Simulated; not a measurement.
NaH (rocksalt), relaxed with r2SCAN, was run in a PAW code under altered settings. All numbers are computed, without spin polarisation but where a row says otherwise.

```
CELL_PARAMETERS angstrom
0.00000 2.39751 2.39751
2.39751 0.00000 2.39751
2.39751 2.39751 0.00000
ATOMIC_POSITIONS crystal
Na 0.00000 0.00000 0.00000
H 0.50000 0.50000 0.50000
```

The base run's other keys:
```yaml
kpoints:
  mp_grid: { grid: [4, 4, 4] }
hamiltonian:
  xc: hse06
scf:
  occupations: { method: fixed }
  n_extra_bands: 4
```

It takes 10 iterations with 537 plane waves at 420 eV and 8 k points, and leaves a mean stress of +0.15 GPa. The gap over this mesh is 4.849 eV.

Outcomes, with energy and stress as changes against the base:

| setting | outcome | ΔF (meV/atom) | Δ mean stress (GPa) | gap on the mesh (eV) | iterations |
| --- | --- | --- | --- | --- | --- |
| PBE hybrid, exx coeff 0.05, unscreened | converged | – | +0.3 | 4.152 | 9 |
| PBE hybrid, exx coeff 0.4, omega 0.2078 1/Å | converged | – | -0.2 | 5.501 | 11 |
| PBE hybrid, exx coeff 0.1, unscreened | converged | – | +0.2 | 4.504 | 9 |
| PBE hybrid, exx coeff -0.2, unscreened | refused | – | – | – | – |
| basis.ecutwfc: 250 | converged, warned | +219 | +0.2 | 4.830 | 9 |
| basis.ecutrho_ratio: 12 | converged | 0.0 | 0.0 | 4.849 | 10 |

A dash marks a value that wasn't obtained or can't be compared. Stress is positive in compression.

- PBE hybrid, exx coeff 0.05, unscreened. That is 5 % exact exchange, at all ranges, against HSE06's 25 % screened at 0.208 1/Å. The mean stress moves by +0.3 GPa and the gap on the mesh by -0.698 eV (to 4.152). Totals of different functionals aren't comparable.
- PBE hybrid, exx coeff 0.4, omega 0.2078 1/Å. That is 40 % exact exchange, screened with ω = 0.2078 1/Å, against HSE06's 25 % screened at 0.208 1/Å. The mean stress moves by -0.2 GPa and the gap on the mesh by +0.652 eV (to 5.501). Totals of different functionals aren't comparable.
- PBE hybrid, exx coeff 0.1, unscreened. That is 10 % exact exchange, at all ranges, against HSE06's 25 % screened at 0.208 1/Å. The mean stress moves by +0.2 GPa and the gap on the mesh by -0.346 eV (to 4.504). Totals of different functionals aren't comparable.
- PBE hybrid, exx coeff -0.2, unscreened. The input is refused before any iteration. Error: invalid value for `hamiltonian.xc.exx.coeff`: must be finite and in (0, 1]; got -0.2
- basis.ecutwfc: 250. 259 plane waves in place of 537. The free energy moves by +219 meV an atom, the mean stress by +0.2 GPa and the gap on the mesh by -0.019 eV (to 4.830). The basis is too small: these are errors of the cutoff. Warned: cutoff below recommended.

Within 1 meV an atom, 0.1 GPa and 0.005 eV of the base stay: basis.ecutrho_ratio: 12.

The stress of a hybrid is loosely converged in these runs.

The meshes of the hybrids are coarse, so their gaps aren't converged to the digits shown.

Time and hardware: 6 of the runs behind this (inputs of 2 atoms) took 4 to 8 s of wall time each (median 5.6 s), on 4 threads (processor not recorded). Of these: HSE06 single point, 5.4 s. Launch command: `dft run input.yaml --threads 4 --pin off --max-ram 3686MiB --backend cpu --events-out ev --progress --plain --runs-dir out`. The program was a development build.
